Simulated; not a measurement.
**An O vacancy in α-quartz SiO2, 71 atoms, charge +2**

A calculation with the program (PAW, plane waves); the settings stand in the input.

Input:

```yaml
crystal:
  lattice:
    - [9.901639, 0.000000, 0.000000]
    - [-4.950819, 8.575071, 0.000000]
    - [0.000000, 0.000000, 10.885880]
  atoms:
    - { symbol: Si, position: [0.245473, 0.010669, 0.161351] }
    - { symbol: Si, position: [0.233959, 0.986701, 0.672821] }
    - { symbol: Si, position: [0.241957, 0.514320, 0.164068] }
    - { symbol: Si, position: [0.212666, 0.498767, 0.683597] }
    - { symbol: Si, position: [0.729791, 0.003598, 0.172541] }
    - { symbol: Si, position: [0.731635, 0.991646, 0.667249] }
    - { symbol: Si, position: [0.756181, 0.520394, 0.158992] }
    - { symbol: Si, position: [0.730624, 0.490877, 0.660558] }
    - { symbol: Si, position: [0.008722, 0.244434, 0.327615] }
    - { symbol: Si, position: [0.987693, 0.221422, 0.845613] }
    - { symbol: Si, position: [0.014820, 0.748477, 0.335448] }
    - { symbol: Si, position: [0.986795, 0.728872, 0.833605] }
    - { symbol: Si, position: [0.580937, 0.196120, 0.251413] }
    - { symbol: Si, position: [0.494389, 0.235453, 0.833485] }
    - { symbol: Si, position: [0.503195, 0.737232, 0.339021] }
    - { symbol: Si, position: [0.490314, 0.735965, 0.833924] }
    - { symbol: Si, position: [0.267067, 0.274214, 0.001088] }
    - { symbol: Si, position: [0.198142, 0.244382, 0.523326] }
    - { symbol: Si, position: [0.254471, 0.767085, 0.995119] }
    - { symbol: Si, position: [0.264268, 0.758853, 0.505962] }
    - { symbol: Si, position: [0.761591, 0.276148, 0.002827] }
    - { symbol: Si, position: [0.774886, 0.259071, 0.499247] }
    - { symbol: Si, position: [0.755349, 0.770099, 0.997884] }
    - { symbol: Si, position: [0.768447, 0.761513, 0.499053] }
    - { symbol: O, position: [0.225824, 0.155882, 0.116873] }
    - { symbol: O, position: [0.205740, 0.120625, 0.605173] }
    - { symbol: O, position: [0.210847, 0.648629, 0.110692] }
    - { symbol: O, position: [0.186800, 0.626568, 0.613218] }
    - { symbol: O, position: [0.686971, 0.153674, 0.135357] }
    - { symbol: O, position: [0.707429, 0.126813, 0.604493] }
    - { symbol: O, position: [0.708411, 0.644174, 0.109201] }
    - { symbol: O, position: [0.697812, 0.619908, 0.597790] }
    - { symbol: O, position: [0.400087, 0.068990, 0.249114] }
    - { symbol: O, position: [0.359204, 0.069021, 0.781368] }
    - { symbol: O, position: [0.377645, 0.581784, 0.267750] }
    - { symbol: O, position: [0.353255, 0.570850, 0.780501] }
    - { symbol: O, position: [0.876746, 0.086298, 0.263645] }
    - { symbol: O, position: [0.860263, 0.064403, 0.777092] }
    - { symbol: O, position: [0.886345, 0.592619, 0.264835] }
    - { symbol: O, position: [0.854824, 0.567174, 0.772067] }
    - { symbol: O, position: [0.426883, 0.305995, 0.934782] }
    - { symbol: O, position: [0.425649, 0.775379, 0.455219] }
    - { symbol: O, position: [0.418970, 0.802731, 0.935456] }
    - { symbol: O, position: [0.944741, 0.288056, 0.450736] }
    - { symbol: O, position: [0.907298, 0.259140, 0.962121] }
    - { symbol: O, position: [0.934655, 0.794566, 0.445137] }
    - { symbol: O, position: [0.915981, 0.797202, 0.936126] }
    - { symbol: O, position: [0.142893, 0.207008, 0.385252] }
    - { symbol: O, position: [0.127377, 0.199454, 0.899480] }
    - { symbol: O, position: [0.143552, 0.711140, 0.392457] }
    - { symbol: O, position: [0.115676, 0.693172, 0.893799] }
    - { symbol: O, position: [0.661128, 0.196471, 0.378605] }
    - { symbol: O, position: [0.624520, 0.206653, 0.903152] }
    - { symbol: O, position: [0.645176, 0.714499, 0.386234] }
    - { symbol: O, position: [0.619744, 0.703524, 0.895594] }
    - { symbol: O, position: [0.081209, 0.382474, 0.229265] }
    - { symbol: O, position: [0.053635, 0.363448, 0.745476] }
    - { symbol: O, position: [0.093708, 0.892890, 0.239573] }
    - { symbol: O, position: [0.066849, 0.858879, 0.725399] }
    - { symbol: O, position: [0.604445, 0.363254, 0.212882] }
    - { symbol: O, position: [0.568838, 0.352479, 0.717768] }
    - { symbol: O, position: [0.572010, 0.884783, 0.242399] }
    - { symbol: O, position: [0.566119, 0.859982, 0.722235] }
    - { symbol: O, position: [0.289165, 0.437467, 0.052749] }
    - { symbol: O, position: [0.263038, 0.413239, 0.574539] }
    - { symbol: O, position: [0.273709, 0.930759, 0.042307] }
    - { symbol: O, position: [0.300720, 0.923563, 0.566176] }
    - { symbol: O, position: [0.816002, 0.450418, 0.048163] }
    - { symbol: O, position: [0.791591, 0.418219, 0.553403] }
    - { symbol: O, position: [0.770533, 0.931733, 0.055467] }
    - { symbol: O, position: [0.798556, 0.922179, 0.563694] }
  symmetry: { detect: false }
kpoints:
  mp_grid: { grid: [1, 1, 1], shift: [0.25, 0.25, 0.25] }
hamiltonian:
  xc: pbesol
total_charge: 2
scf:
  occupations: { method: fermi_dirac, width: 0.01 }
neb:
  images: 5
  f_tol: 0.06
  max_iterations: 90
  relax_end_points: true
  final_atoms:
    - { symbol: Si, position: [0.245473, 0.010669, 0.161351] }
    - { symbol: Si, position: [0.233959, 0.986701, 0.672821] }
    - { symbol: Si, position: [0.241957, 0.514320, 0.164068] }
    - { symbol: Si, position: [0.212666, 0.498767, 0.683597] }
    - { symbol: Si, position: [0.729791, 0.003598, 0.172541] }
    - { symbol: Si, position: [0.731635, 0.991646, 0.667249] }
    - { symbol: Si, position: [0.756181, 0.520394, 0.158992] }
    - { symbol: Si, position: [0.730624, 0.490877, 0.660558] }
    - { symbol: Si, position: [0.008722, 0.244434, 0.327615] }
    - { symbol: Si, position: [0.987693, 0.221422, 0.845613] }
    - { symbol: Si, position: [0.014820, 0.748477, 0.335448] }
    - { symbol: Si, position: [0.986795, 0.728872, 0.833605] }
    - { symbol: Si, position: [0.580937, 0.196120, 0.251413] }
    - { symbol: Si, position: [0.494389, 0.235453, 0.833485] }
    - { symbol: Si, position: [0.503195, 0.737232, 0.339021] }
    - { symbol: Si, position: [0.490314, 0.735965, 0.833924] }
    - { symbol: Si, position: [0.267067, 0.274214, 0.001088] }
    - { symbol: Si, position: [0.198142, 0.244382, 0.523326] }
    - { symbol: Si, position: [0.254471, 0.767085, 0.995119] }
    - { symbol: Si, position: [0.264268, 0.758853, 0.505962] }
    - { symbol: Si, position: [0.761591, 0.276148, 0.002827] }
    - { symbol: Si, position: [0.774886, 0.259071, 0.499247] }
    - { symbol: Si, position: [0.755349, 0.770099, 0.997884] }
    - { symbol: Si, position: [0.768447, 0.761513, 0.499053] }
    - { symbol: O, position: [0.225824, 0.155882, 0.116873] }
    - { symbol: O, position: [0.205740, 0.120625, 0.605173] }
    - { symbol: O, position: [0.210847, 0.648629, 0.110692] }
    - { symbol: O, position: [0.186800, 0.626568, 0.613218] }
    - { symbol: O, position: [0.686971, 0.153674, 0.135357] }
    - { symbol: O, position: [0.707429, 0.126813, 0.604493] }
    - { symbol: O, position: [0.708411, 0.644174, 0.109201] }
    - { symbol: O, position: [0.697812, 0.619908, 0.597790] }
    - { symbol: O, position: [0.400087, 0.068990, 0.249114] }
    - { symbol: O, position: [0.359204, 0.069021, 0.781368] }
    - { symbol: O, position: [0.377645, 0.581784, 0.267750] }
    - { symbol: O, position: [0.353255, 0.570850, 0.780501] }
    - { symbol: O, position: [0.876746, 0.086298, 0.263645] }
    - { symbol: O, position: [0.860263, 0.064403, 0.777092] }
    - { symbol: O, position: [0.886345, 0.592619, 0.264835] }
    - { symbol: O, position: [0.854824, 0.567174, 0.772067] }
    - { symbol: O, position: [0.426883, 0.305995, 0.934782] }
    - { symbol: O, position: [0.425649, 0.775379, 0.455219] }
    - { symbol: O, position: [0.418970, 0.802731, 0.935456] }
    - { symbol: O, position: [0.944741, 0.288056, 0.450736] }
    - { symbol: O, position: [0.907298, 0.259140, 0.962121] }
    - { symbol: O, position: [0.934655, 0.794566, 0.445137] }
    - { symbol: O, position: [0.915981, 0.797202, 0.936126] }
    - { symbol: O, position: [0.142893, 0.207008, 0.385252] }
    - { symbol: O, position: [0.127377, 0.199454, 0.899480] }
    - { symbol: O, position: [0.143552, 0.711140, 0.392457] }
    - { symbol: O, position: [0.115676, 0.693172, 0.893799] }
    - { symbol: O, position: [0.661128, 0.196471, 0.378605] }
    - { symbol: O, position: [0.624520, 0.206653, 0.903152] }
    - { symbol: O, position: [0.645176, 0.714499, 0.386234] }
    - { symbol: O, position: [0.619744, 0.703524, 0.895594] }
    - { symbol: O, position: [0.081209, 0.382474, 0.229265] }
    - { symbol: O, position: [0.053635, 0.363448, 0.745476] }
    - { symbol: O, position: [0.093708, 0.892890, 0.239573] }
    - { symbol: O, position: [0.066849, 0.858879, 0.725399] }
    - { symbol: O, position: [0.426880, 0.293670, 0.440390] }
    - { symbol: O, position: [0.568838, 0.352479, 0.717768] }
    - { symbol: O, position: [0.572010, 0.884783, 0.242399] }
    - { symbol: O, position: [0.566119, 0.859982, 0.722235] }
    - { symbol: O, position: [0.289165, 0.437467, 0.052749] }
    - { symbol: O, position: [0.263038, 0.413239, 0.574539] }
    - { symbol: O, position: [0.273709, 0.930759, 0.042307] }
    - { symbol: O, position: [0.300720, 0.923563, 0.566176] }
    - { symbol: O, position: [0.816002, 0.450418, 0.048163] }
    - { symbol: O, position: [0.791591, 0.418219, 0.553403] }
    - { symbol: O, position: [0.770533, 0.931733, 0.055467] }
    - { symbol: O, position: [0.798556, 0.922179, 0.563694] }
```

Command:

```sh
dft run in.yaml --threads 8 --pin off --max-ram 118750MiB --runs-dir r --events-out ev --progress --plain --backend cuda --devices 0, --max-vram 170GiB
```

The output:

```
15", "-1.1563", "-1.0500", "-1.0091", "-0.9491", "-0.8999", "-0.8547", "-0.7820", "-0.7466", "-0.7207", "-0.6487", "-0.5977", "-0.5607", "-0.4872", "-0.4592", "-0.4017", "-0.3753", "-0.3164", "-0.2891", "-0.2405", "-0.2193", "-0.2025", "-0.1442", "-0.1330", "-0.0945", "-0.0465", "-0.0122", "0.0111", "0.0397", "0.0697", "0.1206", "0.1433", "0.1770", "0.2006", "0.2456", "0.3012", "0.3251", "0.3689", "0.4247", "0.4695", "0.5050", "0.5204", "0.5668", "0.5866", "0.6508", "0.6896", "0.7290", "0.7898", "0.8160", "0.8686", "0.8850", "0.9300", "0.9745", "1.0173", "1.0418", "1.0751", "1.1132", "1.1277", "1.1709", "1.2112", "1.2486", "1.2958", "1.3608", "1.3829", "1.4190", "1.4403", "1.5040", "1.5685", "1.5896", "1.6404", "1.7192", "1.7585", "1.7915", "1.8245", "1.8745", "1.9200", "1.9283", "2.0087", "2.0557", "2.1039", "2.1443", "2.1862", "2.2954", "2.5679", "2.7791", "3.3818", "4.8787", "4.9456", "7.1651", "7.7239", "8.6755", "8.9091", "9.1093", "9.3871", "9.4630", "9.7269", "9.8252", "9.9869", "10.0722", "10.2132", "10.3172", "10.3829", "10.4333", "10.6209", "10.7646", "10.7771", "10.8208", "10.9659", "11.0285", "11.0909", "11.1328", "11.1950", "11.2354", "11.3172", "11.4024", "11.5005", "11.5384", "11.5845", "11.6664", "11.7314", "11.7658", "11.8339", "11.8858", "11.9032", "11.9553", "12.0376", "12.0547", "12.0887", "12.1493", "12.2098", "12.2799", "12.3127", "12.3805", "12.4345", "12.5030", "12.5332", "12.5710", "12.6395", "12.6989", "12.7488", "12.7832", "12.8347", "12.8815", "12.9610", "13.0146", "13.0474", "13.0909", "13.1536", "13.2102", "13.2916", "13.3332", "13.4325", "13.4918", "13.5276", "13.5555", "13.6196", "13.7115", "13.7275", "13.7801"]
End of that report.
Error: NEB band did not converge after 90 iterations: max|band force component| = 2.06e-1 eV/Å (threshold 6.0e-2); raise `neb.max_iterations` in a new run, which can start from the last band evaluated (`neb.initial_path`, with `crystal.atoms` and `neb.final_atoms` set to its first and last images), add images, or start from endpoints closer to local minima. Where this run's directory can be resume
a run's events are kept only if it was started with --events-out <file>, and are in that file
```

No converged result was reached.

Cost: the PBEsol path search behind this (71 atoms in its input) lasted 2 min of wall time on one NVIDIA GB200 GPU, with 8 threads of Arm Neoverse V2. The host was shared, so the time is rough. The program was a development build.
